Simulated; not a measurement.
An input:

```yaml
crystal:
  lattice:
    - [2.8364545792, 0.0, 0.0]
    - [-1.4182272896, 2.4564417223, 0.0]
    - [0.0, 0.0, 4.4927473919]
  atoms:
    - { symbol: Ti, position: [0.3333333333, 0.6666666667, 0.25] }
    - { symbol: Ti, position: [0.6666666667, 0.3333333333, 0.75] }
hamiltonian:
  xc: revpbe
  pseudopotentials:
    kind: paw
    paw:
      Ti: "pseudopotentials/Ti.paw"
basis:
  ecutwfc: 420
  fft_grid_basis: typed
kpoints:
  mp_grid: { grid: [20, 20, 11], shift: [0, 0, 0] }
magnetization:
  spin_polarized: false
scf:
  occupations: { method: fermi_dirac, width: 0.1 }
output:
  stress: true
```

Terminal output

```
Engine: dft, x86_64-unknown-linux-gnu
Pseudopotentials: kind: paw
Pseudopotential: Ti, paw, valence charge 12, recommended cutoff 420 eV (normal) 
Functional definition: revPBE
  parameter kappa = 1.245
  parameter beta = 0.06672455060314922
  exchange = pbe_x(kappa = kappa, mu = beta*pi^2/3)
  correlation = pbe_c(beta = beta)
Crystal: 2 atoms, lattice volume = 31.304 Å³
Basis set: ecut = 420 eV, 615 PW (Γ)
Bands: 16, of which v1, the nominal top of the filled ones, is band 12 counted from 1 (11 counted from 0)
Symmetry: 24 space group operations
Space group: P63/mmc (ITA 194), of the structure as read, at distance tolerance 3.2e-5 Å
k-points: 264 of 4400
Non-local potential: Ti, projectors of the file, l = 0: 3, l = 1: 2, l = 2: 3, l = 3: 1
PAW form: soft (Blöchl's): semilocal exchange-correlation on the pseudo side does not see the compensation charge
PAW frozen core: Ti, regenerated for the run's functional, and the local potential with it (the file was generated under x = pbe(κ = 0.804, μ = 0.2195149727645171), c = pbe(β = 0.06672455060314922))
PAW one-centre angular grid: Ti, 590 points (default); XC on 64 Gauss nodes
Initial density: superposition of atomic densities (neutral atoms: chi_scale 0, normalization atom), corrected by the library's trained network
Initial wavefunctions: pseudopotential atomic-orbital guess
Functional: x = revpbe(κ = 1.245, μ = 0.2195149727645171), c = pbe(β = 0.06672455060314922)
SCF iter   1: F=—  HF=-5005.407957 eV  |F-HF|=—  |Δ(HF+E_count)|=         —  Δρ=5.26e-3  dr2=3.74e-3  ethr=1.77e-3  ⟨swp⟩=3.5  Hψ=16970  notcnv=0
SCF iter   2: F=—  HF=-5005.407863 eV  |F-HF|=—  |Δ(HF+E_count)|=   9.47e-5  Δρ=2.94e-3  dr2=1.30e-3  ethr=1.56e-5  ⟨swp⟩=1.0  Hψ=6336  notcnv=0
SCF iter   3: F=—  HF=-5005.408293 eV  |F-HF|=—  |Δ(HF+E_count)|=   4.30e-4  Δρ=3.25e-4  dr2=1.60e-5  ethr=5.42e-6  ⟨swp⟩=2.6  Hψ=6571  notcnv=0
SCF iter   4: F=—  HF=-5005.408296 eV  |F-HF|=—  |Δ(HF+E_count)|=   3.06e-6  Δρ=9.85e-5  dr2=2.72e-6  ethr=6.66e-8  ⟨swp⟩=2.1  Hψ=7239  notcnv=0
iter 5 did not close the SCF: its close was put off for the readings that it lacked (scf_convergence_deferred on its scf_iter line)
SCF iter   5: F=-5005.408295 eV  HF=-5005.408295 eV  |F-HF|=6.57e-9  |Δ(HF+E_count)|=   8.69e-7  Δρ=1.14e-5  dr2=2.00e-8  ethr=1.13e-8  ⟨swp⟩=2.1  Hψ=6754  notcnv=0
SCF iter   6: F=-5005.408295 eV  HF=-5005.408295 eV  |F-HF|=1.29e-10  |Δ(HF+E_count)|=   1.17e-8  Δρ=1.03e-6  dr2=9.09e-11  ethr=8.34e-11  ⟨swp⟩=1.3  Hψ=13590  notcnv=0
SCF 1 converged in 6 iterations: F = -5005.408295 eV  dr2 = 9.09e-11
SCF converged after 6 iterations
Free energy (F): -5005.408295 eV
Harris-Foulkes:  -5005.408295 eV  (|F-HF|=1.29e-10)
Internal energy: -5005.340631 eV  (E = F + TS)
E sigma→0 (E₀):  -5005.374463 eV
Entropy (-TS):   -0.067663 eV (-33.832 meV/atom)
Fermi energy:    15.163364 eV
--- Per-component energies (eV) ---
  E_band       = -270.262508
  E_kinetic    = 550.873336
  E_local      = -1509.328777  (includes V_loc(G=0)·N_el)
  E_nonlocal   = 15.137334
  E_hartree    = 631.071536
  E_xc         = -197.104313
  E_vxc        = -246.446781  (∫ρ·V_xc dr)
  E_paw        = -2102.114184  (= ΣΔE_a)
  E_vpaw       = -342.641011  (= ΣTr[D̂ρ^β])
  E_aug_tail   = 0.000279  (compensation charges beyond the density's cutoff)
  E_ewald      = -2393.800253
  E_core_change = -0.075590  (= ΣΔE_core)
  E_smearing   = -0.067663  (= −TS)
  E_closure    = 0.000000  (closes the sum)
  Σ components = -5005.408295   (vs F -5005.408295, Δ=0.00e0)
--- Stress (GPa, compression-positive) ---
       16.889742       0.000000       0.000000
        0.000000      16.889742       0.000000
        0.000000       0.000000      17.208737
  P = ⅓ Tr σ = 16.9961 GPa (169.961 kbar)
```

Cost: the revPBE equation of state behind this (2 atoms in its input) took 8.3 s on one thread (processor not recorded). The program was a development build.
